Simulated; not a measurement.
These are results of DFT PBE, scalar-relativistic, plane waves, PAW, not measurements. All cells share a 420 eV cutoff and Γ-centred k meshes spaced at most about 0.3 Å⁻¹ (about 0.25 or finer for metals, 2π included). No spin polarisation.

Temperature and zero-point effects are left out.

Compare these two cells of TaNb2O5, each relaxed at this level.

A. Space group Cmcm (No. 63), orthorhombic, a = 3.796 Å, b = 9.532 Å, c = 11.484 Å. Around Ta lie 4 O at 1.91–1.98 Å, 2 O at 2.18 Å, 2 Nb at 3.25 Å and 4 Nb at 3.58 Å; around Nb lie 4 O at 2.08–2.11 Å, 1 O at 2.29 Å, 1 Nb at 2.66 Å, 1 O at 2.77 Å, 2 Nb at 2.98 Å, 1 Ta at 3.25 Å and 2 Ta at 3.58 Å; O on a site of symmetry m has 1 Ta at 1.91 Å and 2 Nb at 2.09–2.11 Å; O on a second site of symmetry m is surrounded by 2 Nb at 2.08 Å, 1 Ta at 2.18 Å and 1 Nb at 2.29 Å; O on a site of symmetry m2m has 2 Ta at 1.98 Å.

B. Space group C2/m (No. 12), monoclinic, a = 9.128 Å, b = 4.191 Å, c = 6.647 Å, β = 132.4°. Ta is surrounded by 2 O at 1.97 Å, 4 O at 2.10–2.15 Å and 6 Nb at 3.06–3.09 Å; Nb has 6 O at 2.06–2.25 Å, 1 Nb at 2.72 Å, 3 Ta at 3.06–3.09 Å and 2 Nb at 3.07 Å; O on a site of symmetry 2/m has 2 Ta at 2.10 Å and 2 Nb at 2.23 Å; around O on a site of symmetry m lie 2 Nb at 2.10 Å, 1 Ta at 2.15 Å and 1 Nb at 2.25 Å; O on a second site of symmetry m is surrounded by 1 Ta at 1.97 Å and 2 Nb at 2.06–2.12 Å.

**Question.** Which form is favoured at zero pressure, and by what margin per atom?

**Answer.** B is lower, by 68 meV/atom. A has space group Cmcm (No. 63), 13.0 Å³/atom and no gap on its mesh; B has space group C2/m (No. 12), 11.7 Å³/atom and no gap. Counting O atoms around Nb and Ta (those within 1.25 times the shortest such distance or 1.15 times the sum of covalent radii; a plus sign parts nearer from farther groups), A has Ta 4+2, Nb 5 and B has Ta 6, Nb 6. The denser one is the lower, and pressure would at first widen the difference. Both come from invented guesses.

Spin–orbit coupling, which can matter for Ta, is left out. In C2/m an odd number of electrons in the primitive cell allows no gap without spin; a larger cell or a magnetic state could open one. A magnetic state wasn't ruled out in cells without spin, among them Cmcm, C2/m. Cells relaxed within their symmetry can be saddle points.
